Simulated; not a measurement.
Computed with DFT PBE, scalar-relativistic, plane waves, PAW. All cells share a 420 eV cutoff and Γ-centred k meshes spaced at most about 0.3 Å⁻¹ (about 0.25 or finer for metals, 2π included). No spin polarisation.

Each guess is relaxed in cell and atoms at zero pressure, on a coarse mesh first where it starts far from rest and then on a converged one. The steps can't lower the symmetry of the start, but it can rise. Energies are static (0 K, no zero-point motion).

Two unrelaxed guesses for LuBe3:

A.

Space group P6_3/mmc (No. 194). a = 5.111 Å, b = 5.111 Å, c = 4.049 Å, α = 90.00°, β = 90.00°, γ = 120.00°
```tsv
atom	site	symmetry	x	y	z
Lu	2d	-6m2	0.3333	0.6667	0.7500
Be	6h	mm2	0.1565	0.3131	0.2500
```

B.

Space group R-3m:H (No. 166). a = 4.069 Å, b = 4.069 Å, c = 9.703 Å, α = 90.00°, β = 90.00°, γ = 120.00°
| atom | site | symmetry | x | y | z |
| --- | --- | --- | --- | --- | --- |
| Lu | 3a | -3m | 0.0000 | 0.0000 | 0.0000 |
| Be | 9e | .2/m | 0.1667 | 0.3333 | 0.3333 |

Task: Where do they end, and which end is lower?

Result: A ends lower, by 0.39 eV/atom. A: P6_3/mmc at 11.4 Å³/atom → P6_3/mmc (Ni3Sn (D0_19) type) at 13.7 Å³/atom; B: R-3m at 11.6 Å³/atom → Pm-3m (Cu3Au (L1_2) type) at 14.1 Å³/atom. Counting all near atoms (those within 1.25 times the shortest distance at each site), the end of A has Lu 12, Be 6 and the end of B has Lu 12, Be 12. End of A. Conventional cell: a = 5.904 Å, c = 3.623 Å. Around Lu lie 12 Be at 2.82–2.99 Å, 2 Lu at 3.62 Å and 6 Lu at 3.86 Å; Be has 6 Be at 2.15–2.20 Å and 4 Lu at 2.82–2.99 Å. End of B. Conventional cell: a = 3.838 Å. Lu has 12 Be at 2.71 Å and 6 Lu at 3.84 Å; around Be lie 4 Lu at 2.71 Å and 8 Be at 2.71 Å.

Ends held by symmetry can be saddle points.
